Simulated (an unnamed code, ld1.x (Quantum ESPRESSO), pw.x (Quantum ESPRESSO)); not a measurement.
## Equation-of-state test of one RRKJ potential (Mg)

* Element: Mg
* Generator: ld1.x (Quantum ESPRESSO) 7.5
* Type: norm-conserving RRKJ (Kleinman–Bylander form)
* Functional: PBE
* Relativity: scalar-relativistic
* Frozen core: [Ne]
* Valence charge: 2
* Reference configuration: 3s1 3p1
* Partial waves: 3s (bound): rc 2.50 bohr; 3p (bound): rc 3.10 bohr
* Local potential: all-electron potential smoothed inside 3.00 bohr (lloc = -2)
* Core correction: none

Atomic tests: cutoffs needed: 8 Ry and 12 Ry (the cutoffs (Ry, on a coarse ladder) from which the occupation-weighted sum of valence levels, in a spherical-Bessel basis at the reference potential, stays within 10 and 1 mRy of its value at 400 Ry); ghost test: no extra level below or beside the all-electron valence levels (s, p, d, f tested) (spherical-Bessel basis up to 400 Ry, 20 bohr box); largest excitation error: +63 meV (all-electron minus pseudo) for 3s0 3p1, out of 5 test configurations.

Crystal test: bcc Mg in pw.x 7.5, no spin, 13³ k-points, Fermi–Dirac smearing 0.01 Ry, cutoffs 35/140 Ry. The reference is all-electron LAPW (unnamed code) with the same functional, mesh and smearing; V0 and B0 come from Birch–Murnaghan fits to the pressures at five volumes. Errors are pseudo minus all-electron; Δ is the rms difference of the E(V) curves that follow from these fits, minima aligned, over ±6 % about the mean V0. Mesh and smearing are coarse, so the numbers serve the comparison and aren't converged zero-temperature values; the lattice is a test structure that the element need not adopt.

```csv
V (Å³/atom),P all-electron (GPa),P pseudo (GPa)
21.727,2.20,4.48
22.298,1.13,3.27
22.870,0.19,2.20
23.442,-0.65,1.25
24.014,-1.38,0.40
```

All-electron: a0 = 3.583 Å (V0 = 22.99 Å³/atom), B0 = 34.7 GPa.

Pseudopotential: mean pressure error (GPa): +2.02. The pressure does not cross zero within the volumes sampled, so no fit is given. The largest radius (3.10 bohr) exceeds half the bond length (2.93 bohr), so the spheres overlap, which is one possible source of error among others. This is a poor potential for the solid.

Problem. At the middle volume, how do free energy and pressure move when the wave cutoff is lowered (ecutrho kept at four times it)?

Solution.

```
cutoff (Ry)  shift of F (meV/atom)  shift of P (GPa)
         16                   +0.8             -0.04
         21                   +0.2             -0.00
         28                   +0.0             -0.00
```

The run at the middle volume (84 k-points, 6 iterations) took about 4.2 s on one core of a shared host (Neoverse-V1, 32 threads, 247 GiB, load 20).
